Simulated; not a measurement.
An ordered 8-atom cell of AlIn3Sb4 on the zincblende lattice (Pmm2), relaxed with r2SCAN. It is orthorhombic, Pmm2 (No. 25); conventional cell a = 4.567 Å, b = 9.131 Å, c = 6.452 Å, 33.63 Å³ an atom. Around Al lie 4 Sb at 2.68–2.71 Å; around Sb lie 2 Al at 2.71 Å and 2 In at 2.83 Å; around In lie 4 Sb at 2.82–2.83 Å; around Sb lie 1 Al at 2.68 Å and 3 In at 2.83–2.85 Å; around In lie 4 Sb at 2.82–2.85 Å; around Sb lie 4 In at 2.82 Å.

```cif
data_structure
_symmetry_space_group_name_H-M 'Pmm2'
_symmetry_Int_Tables_number 25
_cell_length_a 4.5672
_cell_length_b 9.1314
_cell_length_c 6.4515
_cell_angle_alpha 90.000
_cell_angle_beta 90.000
_cell_angle_gamma 90.000
_cell_volume 269.06
loop_
_atom_site_label
_atom_site_type_symbol
_atom_site_symmetry_multiplicity
_atom_site_Wyckoff_symbol
_atom_site_fract_x
_atom_site_fract_y
_atom_site_fract_z
_atom_site_occupancy
Al1 Al 1 a 0.00000 0.00000 0.99896 1
Sb1 Sb 1 c 0.50000 0.00000 0.22595 1
In1 In 2 h 0.50000 0.24259 0.49997 1
Sb2 Sb 2 g 0.00000 0.23949 0.75843 1
In2 In 1 b 0.00000 0.50000 0.00062 1
Sb3 Sb 1 d 0.50000 0.50000 0.25767 1
```

The questions ask for values computed with a PAW code on this geometry. These are computed values for a non-magnetic cell that may be hypothetical; none is a measurement.

(1) Is there a gap with PBE, and of what kind?

(2) What does PBE+SOC give for the gap (6×4×4 mesh)?

(3) How does the gap change from PBE to r2SCAN (6×4×4)?

(4) What do these levels agree on?

Answers

(1) With PBE the gap is 0.02 eV and direct, at Γ. (With 0.02 eV of smearing so small a gap leaves both edges partly filled, and it could close between the points sampled.)

(2) The PBE+SOC gap is direct at Γ: 0.06 eV. (This is within a few times the smearing of 0.02 eV, so the filling near the edges can be smeared.) The gap differs by +0.04 eV from PBE's.

(3) The r2SCAN gap is direct at Γ: 0.47 eV. The gap differs by +0.45 eV from PBE's.

(4) Among these functionals the gap stays direct.

Only the levels marked +SOC include spin-orbit coupling.

Set aside, since their points miss a band edge that the other levels read or their mesh is too coarse: HSE06. Gaps under 0.1 eV (PBE, PBE+SOC) can't be told from a closed one: the bands may be in normal order or already inverted, which a gap's size doesn't show.

Cost: 5 timed runs behind this (inputs of 8 atoms) took 44 s to 3.4 min of wall time each (median 80 s), on 4 threads of Arm Neoverse V1. Among them: r2SCAN single point, 44 s; PBE band structure, 47 s; PBE relaxation, 80 s; r2SCAN relaxation, 2.8 min. Launch command: `dft run input.yaml --threads 4 --pin off --max-ram 6451MiB --backend cpu --events-out ev --progress --plain --runs-dir out`. Each time covers all that its run computed. The hosts were shared, and the program was a development build.
